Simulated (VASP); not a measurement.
# VASP 6.6.1 run: KH

INCAR

```
EDIFF = 1E-7
IBRION = -1
ISIF = 2
ISMEAR = -1
PREC = Accurate
NELM = 95
LREAL = .FALSE.
GGA = PE
LWAVE = .FALSE.
LASPH = .TRUE.
NBANDS = 12
ENCUTT = 520
NSW = 0
LCHARG = .FALSE.
SIGMA = 0.02
```

KPOINTS

```
KPOINTS created by Atomic Simulation Environment
0
Gamma
8 8 8
0 0 0
```

POSCAR

```
K  H
 1.0000000000000000
     3.3405239173000001    0.0000000000000000    0.0000000000000000
     0.0000000000000000    3.3405239173000001    0.0000000000000000
     0.0000000000000000    0.0000000000000000    3.3405239173000001
 K   H
   1   1
Cartesian
  0.0000000000000000  0.0000000000000000  0.0000000000000000
  1.6702619586500000  1.6702619586500000  1.6702619586500000
```

The recommended PBE PAW datasets give the neutral cell 10 valence electrons.

Command

```
mpirun -np 1 vasp_std
```

Question: Predict the outcome of this run.

Answer: It converged. Results: gap between bands v and c on the k mesh 2.25 eV; least direct gap on the k mesh 3.60 eV; pressure 0.1 GPa. Band v is the last that the valence electrons fill when counted band by band, and c is the next.

OSZICAR

```
N       E                     dE             d eps       ncg     rms          rms(c)
DAV:   1     0.305220559940E+02    0.30522E+02   -0.33889E+03   848   0.460E+02
DAV:   2    -0.439721063386E+01   -0.34919E+02   -0.34319E+02  1024   0.155E+02
DAV:   3    -0.522898216280E+01   -0.83177E+00   -0.83074E+00  1208   0.185E+01
DAV:   4    -0.523994310783E+01   -0.10961E-01   -0.10960E-01  1100   0.206E+00
DAV:   5    -0.524027628858E+01   -0.33318E-03   -0.33318E-03  1228   0.218E-01    0.423E+00
DAV:   6    -0.476336365312E+01    0.47691E+00   -0.36350E-01   884   0.278E+00    0.328E+00
DAV:   7    -0.464068956351E+01    0.12267E+00   -0.36333E-01   924   0.243E+00    0.158E+00
DAV:   8    -0.464747945034E+01   -0.67899E-02   -0.18892E-02   940   0.985E-01    0.259E-01
DAV:   9    -0.464818873958E+01   -0.70929E-03   -0.38621E-03   960   0.304E-01    0.191E-01
DAV:  10    -0.464800971672E+01    0.17902E-03   -0.41649E-04   940   0.908E-02    0.379E-02
DAV:  11    -0.464800997851E+01   -0.26179E-06   -0.34803E-05  1012   0.225E-02    0.696E-03
DAV:  12    -0.464801052469E+01   -0.54619E-06   -0.35039E-06   964   0.113E-02    0.226E-03
DAV:  13    -0.464801047317E+01    0.51527E-07   -0.22197E-07   980   0.269E-03
   1 F= -.46480105E+01 E0= -.46480105E+01  d E =-.629052E-13
```

Standard output (part)

```
POSCAR found type information on POSCAR K H
 POSCAR found :  2 types and       2 ions
 LDA part: xc-table for (Slater+PW92), standard interpolation
 POSCAR, INCAR and KPOINTS ok, starting setup
 WAVECAR not read
 entering main loop
```

These settings aren't sound, so the numbers aren't properties of the crystal.

The fault: misspelt tag.

On sound settings PBE gives a gap of 2.27 eV on its mesh and a pressure of 1.1 GPa for the intended cell. This run's energy (σ→0) differs from it by 7 meV an atom.

Timing: the VASP run behind this (2 atoms in its input) took 5.4 s of wall time on one MPI rank of Intel Xeon Platinum 8488C. The host was shared, so the time is rough.
